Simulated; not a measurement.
Fe started on a Mg site in rocksalt MgO, 64 atoms, charge 0

All numbers come from an electronic-structure code (PAW, plane waves, no spin–orbit coupling) at the single k point (¼, ¼, ¼) without its symmetry partners. The atoms were relaxed with PBEsol in a fixed cell; other functionals are single points on those atoms unless said otherwise. The valence top and gap of the host come from its small cell on a dense mesh, with the band extrema sought between the mesh points, lined up by the mean potential, PBEsol gap 4.62 eV, HSE06 gap 6.46 eV, r²SCAN gap 5.61 eV.

Cell: a = 8.429 Å, b = 8.429 Å, c = 8.429 Å, α = 90.00°, β = 90.00°, γ = 90.00°.

Nearest atoms after relaxation, from the placed atom (for vacancies from the middle of the vacant sites): O at 2.08 Å, O at 2.08 Å, O at 2.08 Å, O at 2.08 Å, O at 2.08 Å, O at 2.08 Å, Mg at 2.96 Å, Mg at 2.96 Å.

Chemical potentials μ are those of reference phases of the elements at zero temperature by the same functional (the usual solids, diamond for C, grey Sn, and the molecules H2, N2, O2, F2, Cl2, Br2 and S8).

| functional | E(defect) − E(host) − Σ nμ + q·E_VBM (eV) | monopole (eV) | alignment (eV) | formation energy at E_F = VBM (eV) | moment (μB) | wall time, shared host |
| --- | --- | --- | --- | --- | --- | --- |
| PBEsol | 4.76 | 0.00 | 0.00 | 4.76 | 0 (no spin) | 6.8 s on NVIDIA H100 (relaxation) |

(1) Estimate the formation energy and moment that HSE06 gives on these atoms.

HSE06 one-electron levels near the gap (the ten most localised at most), from the host's valence top:

| level (eV) | spin | filling | atoms sharing it | element of the atom with most weight |
| --- | --- | --- | --- | --- |
| -0.21 | both | 2.00 | 35.9 | spread |
| -0.21 | both | 2.00 | 35.9 | spread |
| 1.80 | both | 2.00 | 1.4 | Fe |
| 1.80 | both | 2.00 | 1.5 | Fe |
| 1.80 | both | 2.00 | 1.5 | Fe |

r²SCAN one-electron levels near the gap (the ten most localised at most), from the host's valence top:

```csv
level (eV),spin,filling,atoms sharing it,element of the atom with most weight
-0.20,both,2.00,35.7,spread
-0.20,both,2.00,35.7,spread
2.66,both,2.00,1.4,Fe
2.66,both,2.00,1.4,Fe
2.66,both,2.00,1.4,Fe
5.15,both,0.00,1.6,Fe
5.15,both,0.00,1.6,Fe
```

All elements are taken at their own reference at once; growth conditions shift these energies, within the limits that competing phases set.

The runs had no spin; a d shell or close levels can favour a state with a moment.

One k point and a cell of this size can leave errors of several tenths of an eV in such numbers.

Results:

(1) 3.80 eV at E_F = VBM, moment 0 (no spin). r²SCAN gives 4.53 eV.
